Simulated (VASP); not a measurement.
# EuO (Fm-3m) in VASP: single point with PBEsol+U

Aim: the single point of EuO with PBEsol+U.

All numbers are computed with VASP 6.6.1; they aren't measurements. Logs are shortened: lines on timing, memory, paths and dates and some standing lists are left out, and cuts for length are marked.

**1. The cell of the first run**

It takes space group Fm-3m (No. 225, cubic). The conventional cell has a = 5.180 Å, b = 5.180 Å, c = 5.180 Å, α = 90.00°, β = 90.00°, γ = 90.00°. Eu (site symmetry m-3m) has 6 O at 2.59 Å within 3.4 Å. Within 3.4 Å of O (site symmetry m-3m) lie 6 Eu at 2.59 Å.

**2. Single point, PBEsol+U, collinear spin, ferrimagnetic start**

File INCAR:

```
SYSTEM = EuO
PREC     = Accurate       ! precision mode
ENCUT    = 520            ! plane-wave cutoff, eV
EDIFF    = 1E-6           ! SCF threshold, eV
ISMEAR   = -1             ! smearing method
SIGMA    = 0.05           ! smearing width, eV
LREAL    = .FALSE.        ! projectors in reciprocal space
LASPH    = .TRUE.         ! aspherical terms in the spheres
NELM     = 150            ! most SCF steps
ALGO     = Normal         ! electronic algorithm
ISIF     = 2              ! what is computed and relaxed
LWAVE    = .FALSE.        ! write WAVECAR
LCHARG   = .FALSE.        ! write CHGCAR
ISPIN    = 2              ! spin polarisation
MAGMOM   = 7.44 7.44 -7.43 -0.09 0 0 ! initial moments
LORBIT   = 11             ! projections on sites
LMAXMIX  = 6              ! l up to which the mixer works
LDAU     = .TRUE.         ! DFT+U
LDAUTYPE = 2            
LDAUL    = 3 -1           ! shell
LDAUU    = 6 0            ! U, eV
LDAUJ    = 0 0          
LDAUPRINT= 1            
GGA      = PS             ! functional
NBANDS   = 48             ! bands
```

File KPOINTS:

```
Automatic mesh
0
G
  8 8 3
  0 0 0
```

File POSCAR:

```
EuO
1.0
    0.0000000000      2.5898978400      2.5898978400
   -2.5898978400      0.0000000000     -2.5898978400
   -5.1797956800     -5.1797956800      5.1797956800
Eu O
3 3
Direct
    0.0000000000      0.0000000000      0.0000000000
    0.3333333330      0.6666666670      0.6666666670
    0.6666666670      0.3333333330      0.3333333330
    0.6666666670      0.3333333330      0.8333333330
    0.0000000000      0.0000000000      0.5000000000
    0.3333333330      0.6666666670      0.1666666670
```

Potentials or basis: VASP PAW PBE potentials, release 64 (Eu, O).

Run with:

```sh
cat potpaw_PBE.64/Eu/POTCAR potpaw_PBE.64/O/POTCAR > POTCAR
mpirun -np 1 vasp_std > vasp.out
```

OUTCAR:

```text
SYSTEM = EuO
   PREC = Accurate
   ENCUT = 520
   EDIFF = 1E-6
   ISMEAR = -1
   LREAL = .FALSE.
   LASPH = .TRUE.
   NELM = 150
   ISIF = 2
   ISPIN = 2
   LORBIT = 11
   GGA = PS

 ion  position               nearest neighbor table
   1  0.000  0.000  0.000-   4 2.59   6 2.59   4 2.59   6 2.59   4 2.59   6 2.59
   2  0.333  0.667  0.667-   4 2.59   4 2.59   5 2.59   4 2.59   5 2.59   5 2.59
   3  0.667  0.333  0.333-   6 2.59   6 2.59   6 2.59   5 2.59   5 2.59   5 2.59
   4  0.667  0.333  0.833-   2 2.59   2 2.59   2 2.59   1 2.59   1 2.59   1 2.59
   5  0.000  0.000  0.500-   2 2.59   3 2.59   3 2.59   2 2.59   3 2.59   2 2.59
   6  0.333  0.667  0.167-   3 2.59   3 2.59   3 2.59   1 2.59   1 2.59   1 2.59

  LATTYP: Found a hexagonal cell.
 ALAT       =     3.6626686505
 C/A-ratio  =     2.4494897428

  Lattice vectors:

 A1 = (   0.0000000000,   2.5898978400,   2.5898978400)
 A2 = (  -2.5898978400,   0.0000000000,  -2.5898978400)
 A3 = (  -5.1797956800,  -5.1797956800,   5.1797956800)

Analysis of symmetry for initial positions (statically):
=====================================================================
 Subroutine PRICEL returns following result:

  LATTYP: Found a face centered cubic cell.
 ALAT       =     5.1797956748

  Lattice vectors:

 A1 = (   2.5898978374,   2.5898978374,  -0.0000000000)
 A2 = (  -0.0000000078,   2.5898978322,   2.5898978400)
 A3 = (   2.5898978400,   0.0000000000,   2.5898978400)

   3 primitive cells build up your supercell.

 Routine SETGRP: Setting up the symmetry group for a
 hexagonal supercell.

 Subroutine GETGRP returns: Found 12 space group operations
 (whereof 12 operations were pure point group operations)
 out of a pool of 24 trial point group operations.

The static configuration has the point symmetry D_3d.

Analysis of symmetry for dynamics (positions and initial velocities):
=====================================================================
 Subroutine PRICEL returns following result:

  LATTYP: Found a face centered cubic cell.
 ALAT       =     5.1797956748

  Lattice vectors:

 A1 = (   2.5898978374,   2.5898978374,  -0.0000000000)
 A2 = (  -0.0000000078,   2.5898978322,   2.5898978400)
 A3 = (   2.5898978400,   0.0000000000,   2.5898978400)

   3 primitive cells build up your supercell.

 Routine SETGRP: Setting up the symmetry group for a
 hexagonal supercell.

 Subroutine GETGRP returns: Found 12 space group operations
 (whereof 12 operations were pure point group operations)
 out of a pool of 24 trial point group operations.

The dynamic configuration has the point symmetry D_3d.

Analysis of structural, dynamic, and magnetic symmetry:
=====================================================================
 Subroutine PRICEL returns:
 Original cell was already a primitive cell.

 Routine SETGRP: Setting up the symmetry group for a
 hexagonal supercell.

 Subroutine GETGRP returns: Found 12 space group operations
 (whereof  6 operations were pure point group operations)
 out of a pool of 24 trial point group operations.

The overall configuration has the point symmetry C_3v.
 The point group associated with its full space group is D_3d.

 Subroutine INISYM returns: Found 12 space group operations
 (whereof  6 operations are pure point group operations),
[... 115 lines left out ...]
   NUPDOWN=      -1.0000    fix difference up-down
   EMIN   =  10.00;   EMAX   =-10.00  energy-range for DOS
   EFERMI =   0.00;   METHOD = LEGACY
   ISMEAR =    -1;   SIGMA  =   0.05  broadening in eV -4-tet -1-fermi 0-gaus
   EFERMI_NEDOS =   21; number of points for ismear=-14 and -15
   IALGO  =     38    algorithm
   IMIX   =      4    mixing-type and parameters
     AMIX     =   0.40;   BMIX     =  1.00
     AMIX_MAG =   1.60;   BMIX_MAG =  1.00
  volume/ion in A,a.u.               =      17.37       117.23
  Fermi-wavevector in a.u.,A,eV,Ry     =   1.426784  2.696230 27.697540  2.035712
  Thomas-Fermi vector in A             =   2.547024
   LORBIT       =     11    0 simple, 1 ext, 2 COOP (PROOUT), +10 PAW based schemes
 LDA+U is selected, type is set to LDAUTYPE =  2
   angular momentum for each species LDAUL =     3   -1
   U (eV)           for each species LDAUU =   6.0  0.0
   J (eV)           for each species LDAUJ =   0.0  0.0
   GGA     = PS    functional components
   LHFCALC =     F    Hartree Fock is set to
   AEXX    =    0.0000 exact exchange contribution
   IVDW    =     0    specifies the selected vdW correction
   LEPSILON=     F    determine dielectric tensor
   LRPA    =     F    only Hartree local field effects (RPA)
 spin polarized calculation
  energy-cutoff  :      520.00
  volume of cell :      104.23
 maximum number of plane-waves:      2821
 NGX is ok and might be reduce to    28
   NGX = 13   NGY = 13   NGZ = 33

atom =   1  type =  1  l = 3

 onsite density matrix

spin component  1
[... 103 lines left out ...]
  o =  0.0002  v = -0.0058 -0.9999 -0.0045 -0.0073 -0.0045 -0.0000  0.0058  0.0000  0.0000  0.0000  0.0000  0.0000  0.0000  0.0000      0.0000  0.0000  0.0000  0.0000  0.0000  0.0000  0.0000  0.0000  0.0000  0.0000  0.0000  0.0000  0.0000  0.0000
  o =  0.0012  v =  0.3536 -0.0000 -0.4564  0.0000  0.4564  0.5774  0.3536  0.0000  0.0000  0.0000  0.0000  0.0000  0.0000  0.0000      0.0000  0.0000  0.0000  0.0000  0.0000  0.0000  0.0000  0.0000  0.0000  0.0000  0.0000  0.0000  0.0000  0.0000
  o =  0.0014  v =  0.3986  0.0000 -0.5261  0.0118 -0.5929  0.0862 -0.4531  0.0000  0.0000  0.0000  0.0000  0.0000  0.0000  0.0000      0.0000  0.0000  0.0000  0.0000  0.0000  0.0000  0.0000  0.0000  0.0000  0.0000  0.0000  0.0000  0.0000  0.0000
  o =  0.0014  v =  0.3019 -0.0000 -0.3740  0.0013  0.2552 -0.8118  0.2115  0.0000  0.0000  0.0000  0.0000  0.0000  0.0000  0.0000      0.0000  0.0000  0.0000  0.0000  0.0000  0.0000  0.0000  0.0000  0.0000  0.0000  0.0000  0.0000  0.0000  0.0000
  o =  0.0043  v = -0.4953  0.0000 -0.3739  0.7697 -0.0821 -0.0040  0.1251  0.0000  0.0000  0.0000  0.0000  0.0000  0.0000  0.0000      0.0000  0.0000  0.0000  0.0000  0.0000  0.0000  0.0000  0.0000  0.0000  0.0000  0.0000  0.0000  0.0000  0.0000
  o =  0.0043  v =  0.4139  0.0000  0.3321  0.2721 -0.4932  0.0112  0.6332  0.0000  0.0000  0.0000  0.0000  0.0000  0.0000  0.0000      0.0000  0.0000  0.0000  0.0000  0.0000  0.0000  0.0000  0.0000  0.0000  0.0000  0.0000  0.0000  0.0000  0.0000
  o =  0.0043  v =  0.4564 -0.0126  0.3535  0.5773  0.3535  0.0000 -0.4564  0.0000  0.0000  0.0000  0.0000  0.0000  0.0000  0.0000      0.0000  0.0000  0.0000  0.0000  0.0000  0.0000  0.0000  0.0000  0.0000  0.0000  0.0000  0.0000  0.0000  0.0000
  o =  0.9629  v =  0.0000  0.0000  0.0000  0.0000  0.0000  0.0000  0.0000  0.0201  0.9990  0.0156  0.0254  0.0156 -0.0000 -0.0201      0.0000  0.0000  0.0000  0.0000  0.0000  0.0000  0.0000  0.0000  0.0000  0.0000  0.0000  0.0000  0.0000  0.0000
  o =  0.9736  v =  0.0000  0.0000  0.0000  0.0000  0.0000  0.0000  0.0000 -0.1286  0.0000  0.2933 -0.6888  0.5190  0.1274 -0.3708      0.0000  0.0000  0.0000  0.0000  0.0000  0.0000  0.0000  0.0000  0.0000  0.0000  0.0000  0.0000  0.0000  0.0000
  o =  0.9736  v =  0.0000  0.0000  0.0000  0.0000  0.0000  0.0000  0.0000 -0.6130 -0.0000 -0.4340  0.3077  0.0712  0.2851 -0.5048      0.0000  0.0000  0.0000  0.0000  0.0000  0.0000  0.0000  0.0000  0.0000  0.0000  0.0000  0.0000  0.0000  0.0000
  o =  0.9750  v =  0.0000  0.0000  0.0000  0.0000  0.0000  0.0000  0.0000  0.3536  0.0000 -0.4564  0.0000  0.4564  0.5774  0.3536      0.0000  0.0000  0.0000  0.0000  0.0000  0.0000  0.0000  0.0000  0.0000  0.0000  0.0000  0.0000  0.0000  0.0000
  o =  0.9766  v =  0.0000  0.0000  0.0000  0.0000  0.0000  0.0000  0.0000 -0.5236 -0.0000  0.4233  0.3123  0.4186  0.0038  0.5234      0.0000  0.0000  0.0000  0.0000  0.0000  0.0000  0.0000  0.0000  0.0000  0.0000  0.0000  0.0000  0.0000  0.0000
  o =  0.9766  v =  0.0000  0.0000  0.0000  0.0000  0.0000  0.0000  0.0000  0.0145  0.0000 -0.4617  0.0016  0.4659 -0.7544  0.0199      0.0000  0.0000  0.0000  0.0000  0.0000  0.0000  0.0000  0.0000  0.0000  0.0000  0.0000  0.0000  0.0000  0.0000
  o =  0.9767  v =  0.0000  0.0000  0.0000  0.0000  0.0000  0.0000  0.0000 -0.4560  0.0441 -0.3532 -0.5768 -0.3532  0.0000  0.4560      0.0000  0.0000  0.0000  0.0000  0.0000  0.0000  0.0000  0.0000  0.0000  0.0000  0.0000  0.0000  0.0000  0.0000

 number of electron      69.0000000 magnetization       7.0010589

 Free energy of the ion-electron system (eV)
  ---------------------------------------------------
  ext. energy  EPLUGINS =         0.00000000
  ---------------------------------------------------
  free energy    TOTEN  =       -65.14247160 eV

  energy without entropy =      -65.14115286  energy(sigma->0) =      -65.14181223

 E-fermi :   3.4585     XC(G=0): -10.9040

 val. band max:        3.2505980933   @ k =   0.0000   0.0000   0.0000
 cond. band min:       3.5415715372   @ k =   0.5000   0.0000   0.0000
 fundamental gap:      0.2909734439
 Fermi energy:         3.4584808137

 spin component 1

 k-point     1 :       0.0000    0.0000    0.0000
  band No.  band energies     occupation
      1     -36.2504      1.00000
      2     -36.2043      1.00000
      3     -33.1116      1.00000
      4     -16.3767      1.00000
      5     -15.8885      1.00000
      6     -14.9314      1.00000
[... 1165 lines left out ...]
     45       8.9669      0.00000
     46       9.2353      0.00000

 [... further k-points ...]

 spin component 2

 k-point     1 :       0.0000    0.0000    0.0000
  band No.  band energies     occupation
      1     -36.2005      1.00000
      2     -33.1638      1.00000
      3     -33.1035      1.00000
      4     -16.1561      1.00000
      5     -15.3205      1.00000
      6     -14.8863      1.00000
[... 1165 lines left out ...]
     45      12.0231      0.00000
     46      12.3084      0.00000

 [... further k-points ...]

 [bands above 46 left out]

------------------------ aborting loop because EDIFF is reached ----------------------------------------

  FORCE on cell =-STRESS in cart. coord.  units (eV):
  Direction    XX          YY          ZZ          XY          YZ          ZX
  --------------------------------------------------------------------------------------
  -------------------------------------------------------------------------------------
  Total       -3.2012045     -3.2012045     -3.2012045      0.0594581     -0.0594581     -0.0594581
  in kB      -49.2067697    -49.2067697    -49.2067697      0.9139497     -0.9139497     -0.9139497
  external PRESSURE =     -49.2067697 kB  Pullay stress =       0.0000000 kB

 VOLUME and BASIS-vectors are now :
 -----------------------------------------------------------------------------
  energy-cutoff  :      520.00
  volume of cell :      104.23
      direct lattice vectors                 reciprocal lattice vectors
     0.000000000  2.589897840  2.589897840    -0.128705205  0.257410411  0.128705205
    -2.589897840  0.000000000 -2.589897840    -0.257410411  0.128705205 -0.128705205
    -5.179795680 -5.179795680  5.179795680    -0.064352603 -0.064352603  0.064352603

 POSITION                                       TOTAL-FORCE (eV/Angst)
 -----------------------------------------------------------------------------------
      0.00000      0.00000      0.00000         0.027621      0.027621     -0.027621
     -5.17980     -2.58990      2.58990        -0.027621     -0.027621      0.027621
     -2.58990      0.00000      2.58990         0.000000      0.000000     -0.000000
     -5.17980     -2.58990      5.17980         0.000000      0.000000     -0.000000
     -2.58990     -2.58990      2.58990        -0.000566     -0.000566      0.000566
     -2.58990     -0.00000      0.00000         0.000566      0.000566     -0.000566
 -----------------------------------------------------------------------------------
    total drift:                               -0.000009     -0.000009      0.000009

  FREE ENERGIE OF THE ION-ELECTRON SYSTEM (eV)
  ---------------------------------------------------
  free  energy   TOTEN  =       -65.1424716041 eV

  energy  without entropy=      -65.1411528610  energy(sigma->0) =      -65.14181223

 total charge

# of ion       s       p       d       f       tot
--------------------------------------------------
    1        2.028   5.767   0.291   6.817  14.902
    2        2.028   5.767   0.291   6.817  14.902
    3        2.028   5.768   0.287   6.823  14.906
    4        1.550   3.376   0.000   0.000   4.926
    5        1.550   3.377   0.000   0.000   4.926
    6        1.550   3.377   0.000   0.000   4.926
--------------------------------------------------
tot         10.732  27.430   0.870  20.456  59.489

 magnetization (x)

# of ion       s       p       d       f       tot
--------------------------------------------------
    1       -0.012  -0.101   0.055   6.785   6.726
    2       -0.012  -0.101   0.055   6.785   6.726
    3        0.012   0.102  -0.040  -6.791  -6.717
    4       -0.005  -0.090   0.000   0.000  -0.095
    5       -0.000  -0.002   0.000   0.000  -0.002
    6       -0.000  -0.002   0.000   0.000  -0.002
--------------------------------------------------
tot         -0.016  -0.194   0.070   6.779   6.638
```

Run time: 18 min. Hardware: 1 thread of Intel Xeon 8259CL, shared host; peak memory 0.4 GiB.

What came out:

```yaml
Free_energy: -65.1425 eV
Pressure: -4.9 GPa
Band_gap_on_the_k_mesh: 0.29 eV
Net_moment: 7.00 μB per cell
Site_moments: Eu +6.73, -6.72 (each value once); O -0.10, -0.00 (each value once) μB
Valence_electrons_inside_the_program's_atomic_spheres: Eu 14.90, 14.91 (each value once); O 4.93
```

Eigenvalues of the final occupation matrices:
| site | spin | trace | eigenvalues |
| --- | --- | --- | --- |
| site 1 f | 1 | 6.81 | 0.96 0.97 0.97 0.97 0.97 0.98 0.98 |
| site 1 f | 2 | 0.02 | 0.00 0.00 0.00 0.00 0.00 0.00 0.00 |
| site 2 f | 1 | 6.81 | 0.96 0.97 0.97 0.97 0.97 0.98 0.98 |
| site 2 f | 2 | 0.02 | 0.00 0.00 0.00 0.00 0.00 0.00 0.00 |
| site 3 f | 1 | 0.02 | 0.00 0.00 0.00 0.00 0.00 0.00 0.00 |
| site 3 f | 2 | 6.81 | 0.96 0.97 0.97 0.97 0.98 0.98 0.98 |

Caveat: the cell stands under tension; semilocal functionals underestimate gaps, and a narrow one can read as zero; the PAW data sets were made with another functional, which shifts forces and pressure a little; spin-orbit coupling is left out, which moves the levels of the heavy elements. The state reached can hang on the start; a lower one may exist.
